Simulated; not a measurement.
AlBP2 as one 4-atom ordering (R3m) on the zincblende lattice, relaxed with r2SCAN. Space group R3m (No. 160), trigonal; a = 3.529 Å, c = 17.851 Å in the conventional setting, 16.05 Å³ an atom. Around B lie 4 P at 1.97–2.13 Å; around Al lie 4 P at 2.26–2.37 Å; around P lie 3 B at 2.13 Å and 1 Al at 2.37 Å; around P lie 1 B at 1.97 Å and 3 Al at 2.26 Å.

The axes x, y and z are those of this cell:
```yaml
crystal:
  lattice:
    - [1.76468, 1.01884, 5.95041]
    - [-1.76468, 1.01884, 5.95041]
    - [0.00000, -2.03768, 5.95041]
  atoms:
    - { symbol: B, position: [0.99794, 0.99794, 0.99794] }
    - { symbol: Al, position: [0.49873, 0.49873, 0.49873] }
    - { symbol: P, position: [0.36594, 0.36594, 0.36594] }
    - { symbol: P, position: [0.88739, 0.88739, 0.88739] }
```

Unstrained: The r2SCAN gap is indirect, 0.856 eV (Γ to k = (0.151, -0.432, -0.432)), below the direct gap of 1.802 eV at Γ. The HSE06 gap is indirect, 1.286 eV (Γ to k = (0.151, -0.432, -0.432)), below the direct gap of 2.346 eV at Γ. Meshes: r2SCAN 8×8×8, HSE06 6×6×6. Strains are changes of length per length. After each strain the atoms were relaxed again with r2SCAN in this cell and within any symmetry left, so distortions that break it or need a larger cell weren't tested; points keep the names that they have in the unstrained zone. No spin polarisation and no zero-point or thermal motion; the cell was built from a prototype and may be hypothetical.

Task: Apply uniaxial -2.42 % along z, other directions held. How far does the gap move, against the unstrained cell?

Result: r2SCAN: the gap goes from 0.856 to 0.948 eV (+0.093 eV); the edges go from Γ → (0.151, -0.432, -0.432) to Γ → (-0.435, -0.435, 0.148); with r2SCAN the top three valence levels at Γ, grouped 2+1 from the top over 873 meV, become 2+1 over 636 meV. HSE06: the gap goes from 1.286 to 1.387 eV (+0.101 eV); the edges go from Γ → (0.151, -0.432, -0.432) to Γ → (-0.435, -0.435, 0.148). The r2SCAN energy rises by 8.9 meV an atom.

Task: Apply isotropic -2.22 % on every length. How far does the gap move, against the unstrained cell?

Result: r2SCAN: the gap goes from 0.856 to 0.636 eV (-0.219 eV); the edges go from Γ → (0.151, -0.432, -0.432) to Γ → (-0.432, -0.432, 0.148); with r2SCAN the top three valence levels at Γ, grouped 2+1 from the top over 873 meV, become 2+1 over 954 meV. HSE06: the gap goes from 1.286 to 1.056 eV (-0.230 eV); the edges go from Γ → (0.151, -0.432, -0.432) to Γ → (-0.432, -0.432, 0.148). The r2SCAN energy rises by 26.3 meV an atom.

Where an edge lies off the special points, it is a point of the mesh or the k point where a search put PBE's edge or least direct gap, reused for the other functionals, whose own edges may lie a little apart.

Coordinates of k points refer to the reciprocal vectors of the primitive cell of the runs.

The splittings at Γ are without spin-orbit coupling, which regroups them where it is of like size.

Wall times with 4 atoms in the input: r2SCAN single point (3 runs), 5.5 to 11 s each on 2 to 4 threads; PBE band structure, 7.2 s on 2 threads; PBE relaxation, 26 s on 2 threads; r2SCAN relaxation, 47 s on 2 threads; HSE06 single point (3 runs), 71 s to 2.9 min each on 2 to 4 threads. They ran on Arm Neoverse V1. Launch command of the longest: `dft run input.yaml --threads 2 --pin off --max-ram 2211MiB --backend cpu --events-out ev --progress --plain --runs-dir out`. The times give a sense of scale, and aren't a controlled comparison. The hosts were shared with other jobs. The program was a development build.
